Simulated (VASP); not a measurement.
# NbTe in VASP: convergence with ENCUT

Input of the first run (ENCUT 200 eV); the others differ in this setting and in those tied to it:

Contents of INCAR:

```
SYSTEM = NbTe
  ALGO = Normal
  EDIFF = 1E-7
  ENCUT = 200
  GGA = PE
  ISIF = 2
  ISMEAR = 0
  LASPH = .TRUE.
  LCHARG = .FALSE.
  LREAL = .FALSE.
  LWAVE = .FALSE.
  NELM = 80
  PREC = Accurate
  SIGMA = 0.02
```

File KPOINTS:

```
k-points
0
G
  6 6 6
  0 0 0
```

The input POSCAR:

```
NbTe
1.0
    3.4257000000      0.0000000000      0.0000000000
    0.0000000000      3.4257000000      0.0000000000
    0.0000000000      0.0000000000      3.4257000000
Nb Te
1 1
Direct
    0.5000030000      0.5022340000      0.5023830000
   -0.0033900000     -0.0037380000     -0.0038680000
```

Potentials or basis: VASP PAW PBE potentials, release 64 (Nb_pv, Te).

Run with:

```console
$ cat potpaw_PBE.64/Nb_pv/POTCAR potpaw_PBE.64/Te/POTCAR > POTCAR
$ mpirun -np 1 vasp_std > vasp.out
```

The cell isn't the ideal one: atoms moved at random, drawn with an rms of 0.02 Å.

The cell was built by a generator and needn't be a form met in nature.

Hardware: 1 thread of Intel(R) Xeon(R) Platinum 8488C (Sapphire Rapids), with other jobs on the host.

```csv
ENCUT,"energy less the tightest run, at zero smearing (meV/atom)",pressure (GPa),SCF cycles,CPU time (s),peak memory (GiB)
200 eV,16.10,-,14,8.7,0.12
250 eV,12.69,0.43,14,17,0.13
300 eV,4.06,0.64,14,22,0.14
350 eV,1.48,0.89,13,16,0.15
400 eV,1.01,0.96,13,24,0.17
450 eV,0.83,0.97,13,25,0.17
500 eV,0.40,0.98,13,45,0.2
600 eV,-0.02,1.00,13,48,0.21
800 eV,0.00,1.06,13,52,0.27
```

Against the tightest run, the energy stays within 1 meV/atom from 450 eV on; the pressure stays within 0.1 GPa from 400 eV on. The tightest run that finished is the yardstick and may itself not be fully converged.

Spin-orbit coupling is left out, which matters for the levels of Te.
